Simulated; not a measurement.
All numbers below come from DFT PBE, scalar-relativistic, plane waves, PAW. Settings: cutoff 420 eV, Γ-centred meshes spaced at most about 0.3 Å⁻¹, and about 0.25 Å⁻¹ or finer for metals (2π included), Gaussian smearing. No spin polarisation in the final relaxations.

All energies are static (0 K, no zero-point motion).

Two forms of BaZnF2 were relaxed alike.

1. Space group P4/mmm (No. 123), tetragonal, a = 3.461 Å, c = 8.732 Å. Ba is surrounded by 8 F at 2.75 Å and 4 Ba at 3.46 Å; around Zn lie 4 Zn at 3.46 Å and 8 F at 3.96 Å (long contacts); F is surrounded by 1 F at 2.50 Å, 4 Ba at 2.75 Å, 4 F at 3.46 Å and 4 Zn at 3.96 Å.

2. Space group P4/mmm (No. 123), tetragonal, a = 4.676 Å, c = 3.617 Å. Ba is surrounded by 8 F at 2.96 Å; Zn is surrounded by 4 F at 2.34 Å; around F lie 2 Zn at 2.34 Å and 4 Ba at 2.96 Å.

Problem. Which would you expect to be lower, and how large is the difference?

Solution. Cell 1 is lower, by 144 meV/atom. Cell 1 has space group P4/mmm (No. 123), 26.2 Å³/atom and no gap on its mesh; cell 2 has space group P4/mmm (No. 123), 19.8 Å³/atom and no gap. Counting F atoms around Ba and Zn (those within 1.25 times the shortest such distance or 1.15 times the sum of covalent radii; the shortest distance is added where it is long for a bond), cell 1 has Ba 8, Zn 8 from 4.0 Å and cell 2 has Ba 8, Zn 4 from 2.3 Å. Both come from invented guesses. A third cell relaxed alike, in R-3m, lies 192 meV/atom below the lower of the two.

No dispersion correction is applied, so the spacing and binding between layers, chains or molecules are poorly described (P4/mmm at 26.2 Å³/atom), and this can change margins and order among such cells. The zero gap of P4/mmm at 26.2 Å³/atom, P4/mmm at 19.8 Å³/atom may come from the functional, which often closes small gaps, or the cell may be a true semimetal. Cells relaxed within their symmetry can be saddle points.

Timing: 3 of the runs behind this (PBE cell relaxation; inputs of 4 atoms) took 12 to 67 s of wall time each, on one thread of Arm Neoverse V1. Launch command: `dft run input.yaml --threads 1 --pin off --max-ram 2560MiB --backend cpu --events-out ev --progress --plain --runs-dir out`. The hosts were shared with other jobs. The program was a development build.
